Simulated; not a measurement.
Level of theory: DFT PBE, scalar-relativistic, plane waves, PAW, and for the lanthanide a 4f-in-core norm-conserving potential. All cells share a 770 eV cutoff and Γ-centred k meshes spaced at most about 0.3 Å⁻¹ (about 0.25 or finer for metals, 2π included). No spin polarisation.

Temperature and zero-point effects are left out.

Two forms of ErAg were relaxed alike.

A.

```
CELL_PARAMETERS angstrom
3.59294 0.00000 0.00000
0.00000 3.59294 0.00000
0.00000 0.00000 3.59294
ATOMIC_POSITIONS crystal
Er 0.50000 0.50000 0.50000
Ag 0.00000 0.00000 0.00000
```

B.

```
CELL_PARAMETERS angstrom
3.79207 0.00000 0.00000
-1.89604 3.28403 0.00000
0.00000 0.00000 16.49759
ATOMIC_POSITIONS crystal
Er 0.33333 0.66667 0.87451
Er 0.66667 0.33333 0.12549
Er 0.66667 0.33333 0.37451
Er 0.33333 0.66667 0.62549
Ag 0.33333 0.66667 0.25000
Ag 0.66667 0.33333 0.75000
Ag 0.00000 0.00000 0.50000
Ag 0.00000 0.00000 0.00000
```

Problem. Which is lower in energy, and by how much?

Solution. A is lower, by 243 meV/atom. A has the caesium chloride type, space group Pm-3m (No. 221), 23.2 Å³/atom and no gap on its mesh; B has space group P6_3/mmc (No. 194), 25.7 Å³/atom and no gap. Counting all near atoms (those within 1.25 times the shortest distance at each site; a plus sign parts nearer from farther groups), A has Er 8+6, Ag 8+6 and B has Er 6, Ag 6. The denser one is the lower, and pressure would at first widen the difference. In A, Er has 8 Ag at 3.11 Å and 6 Er at 3.59 Å; around Ag lie 8 Er at 3.11 Å and 6 Ag at 3.59 Å. In B, Er has 6 Ag at 3.00–3.01 Å, 6 Er at 3.79 Å and 1 Er at 4.11 Å; around Ag on a site of symmetry -6m2 lie 6 Er at 3.00 Å; Ag on a site of symmetry -3m has 6 Er at 3.01 Å. Origin: A, reached from a cell as deposited in COD, among other starts; B, invented.

Cells relaxed within their symmetry can be saddle points.

The lanthanide is trivalent by construction, without f bands, f moments or other valences.
